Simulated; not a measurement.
All numbers below come from an electronic-structure code, DFT PBE, scalar-relativistic, plane waves, PAW. Settings: cutoff 420 eV, Γ-centred meshes spaced at most about 0.3 Å⁻¹ (2π included), Gaussian smearing. No spin polarisation.

All energies are static (0 K, no zero-point motion).

Two forms of NaAg₂I₃ were relaxed alike.

A.

```yaml
crystal:
  lattice:
    - [4.56922, 2.63804, 4.41459]
    - [-4.56922, 2.63804, 4.41459]
    - [0.00000, -5.27608, 4.41459]
  atoms:
    - { symbol: Na, position: [0.00000, 0.00000, 0.00000] }
    - { symbol: Ag, position: [0.76528, 0.76528, 0.76528] }
    - { symbol: Ag, position: [0.23472, 0.23472, 0.23472] }
    - { symbol: I, position: [0.00000, 0.50000, 0.00000] }
    - { symbol: I, position: [0.50000, 0.00000, 0.00000] }
    - { symbol: I, position: [0.00000, 0.00000, 0.50000] }
```

B.

```yaml
crystal:
  lattice:
    - [7.85664, 0.00000, 0.00000]
    - [-3.92832, 6.80405, 0.00000]
    - [0.00000, 0.00000, 4.21070]
  atoms:
    - { symbol: Na, position: [0.00000, 0.00000, 0.50000] }
    - { symbol: Ag, position: [0.33333, 0.66667, 0.00000] }
    - { symbol: Ag, position: [0.66667, 0.33333, 0.00000] }
    - { symbol: I, position: [0.50000, 0.00000, 0.50000] }
    - { symbol: I, position: [0.00000, 0.50000, 0.50000] }
    - { symbol: I, position: [0.50000, 0.50000, 0.50000] }
```

Question: Which form is favoured at zero pressure, and by what margin per atom?

Answer: A is lower, by 106 meV/atom. A has space group R-3m (No. 166), 53.2 Å³/atom and a gap of 1.27 eV on its mesh; B has space group P6/mmm (No. 191), 37.5 Å³/atom and a gap of 0.11 eV. Counting I atoms around Ag and Na (those within 1.25 times the shortest such distance or 1.15 times the sum of covalent radii; the shortest distance is added where it is long for a bond), A has Na 6, Ag 3 and B has Na 6 from 3.9 Å, Ag 6. The lower one is the more open, so pressure narrows the difference. Both come from invented guesses.

Spin–orbit coupling, which can matter for I, is left out. Kohn–Sham gaps at this level usually fall short of measured ones. The missing spin–orbit coupling can work the other way here. Cells relaxed within their symmetry can be saddle points.
